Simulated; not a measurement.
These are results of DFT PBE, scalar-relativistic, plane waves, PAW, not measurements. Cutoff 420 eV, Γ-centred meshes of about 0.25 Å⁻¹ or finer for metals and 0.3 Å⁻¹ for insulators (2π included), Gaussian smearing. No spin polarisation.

Temperature and zero-point effects are left out.

Two relaxed structures of Si4C3:

1.

```cif
data_structure
_symmetry_space_group_name_H-M 'P3m1'
_symmetry_Int_Tables_number 156
_cell_length_a 3.1376
_cell_length_b 3.1376
_cell_length_c 18.8078
_cell_angle_alpha 90.000
_cell_angle_beta 90.000
_cell_angle_gamma 120.000
_cell_volume 160.35
loop_
_atom_site_label
_atom_site_type_symbol
_atom_site_symmetry_multiplicity
_atom_site_Wyckoff_symbol
_atom_site_fract_x
_atom_site_fract_y
_atom_site_fract_z
_atom_site_occupancy
Si1 Si 1 c 0.66667 0.33333 0.26447 1
Si2 Si 1 b 0.33333 0.66667 0.13068 1
Si3 Si 1 a 0.00000 0.00000 0.99728 1
Si4 Si 1 b 0.33333 0.66667 0.80056 1
Si5 Si 1 c 0.66667 0.33333 0.66596 1
Si6 Si 1 a 0.00000 0.00000 0.39812 1
Si7 Si 1 b 0.33333 0.66667 0.53174 1
Si8 Si 1 b 0.33333 0.66667 0.92652 1
C1 C 1 b 0.33333 0.66667 0.23115 1
C2 C 1 a 0.00000 0.00000 0.09792 1
C3 C 1 c 0.66667 0.33333 0.76821 1
C4 C 1 b 0.33333 0.66667 0.63328 1
C5 C 1 c 0.66667 0.33333 0.36518 1
C6 C 1 a 0.00000 0.00000 0.49922 1
```

2.

```cif
data_structure
_symmetry_space_group_name_H-M 'P-43m'
_symmetry_Int_Tables_number 215
_cell_length_a 4.3572
_cell_length_b 4.3572
_cell_length_c 4.3572
_cell_angle_alpha 90.000
_cell_angle_beta 90.000
_cell_angle_gamma 90.000
_cell_volume 82.73
loop_
_atom_site_label
_atom_site_type_symbol
_atom_site_symmetry_multiplicity
_atom_site_Wyckoff_symbol
_atom_site_fract_x
_atom_site_fract_y
_atom_site_fract_z
_atom_site_occupancy
Si1 Si 4 e 0.25193 0.74807 0.25193 1
C1 C 3 d 0.00000 0.00000 0.50000 1
```

Task: Which would you expect to be lower, and how large is the difference?

Result: Cell 1 is lower, by 280 meV/atom. Cell 1 has space group P3m1 (No. 156), 11.5 Å³/atom and no gap on its mesh; cell 2 has space group P-43m (No. 215), 11.8 Å³/atom and no gap. Counting C atoms around Si (those within 1.25 times the shortest such distance or 1.15 times the sum of covalent radii, 1.27 where that leaves under three; the shortest distance is added where it exceeds 1.18 times the sum of covalent radii; a slash parts the counts of unlike sites), cell 1 has Si 1/3/4/6 from 3.5 Å and cell 2 has Si 3. Cell 1 holds Si–Si nets (shortest 2.25 Å); in cell 2 the shortest Si–Si distance is 3.06 Å. The denser one is the lower, and pressure would at first widen the difference. Both come from trial cells of a structure search.

Trial moments fell under 0.15 μB along the way in P3m1 and P-43m; another start might hold them. Cells relaxed within their symmetry can be saddle points.

Wall times, where recorded: PBE single point (4 runs, 7 to 14 atoms), 9.4 to 25 s each on one thread; PBE cell relaxation (2 runs, 7 to 14 atoms), 38 s to 3.1 min each on one thread; PBE phonon run, 11 min on 3 threads. They ran on Intel Xeon Platinum 8259CL (Skylake/Cascade Lake). Launch command of the longest: `dft run input.yaml --threads 3 --pin off --max-ram 7680MiB --backend cpu --events-out ev --progress --plain --runs-dir out`. The times give a sense of scale, and aren't a controlled comparison. The hosts were shared, so the times are rough. The program was a development build.
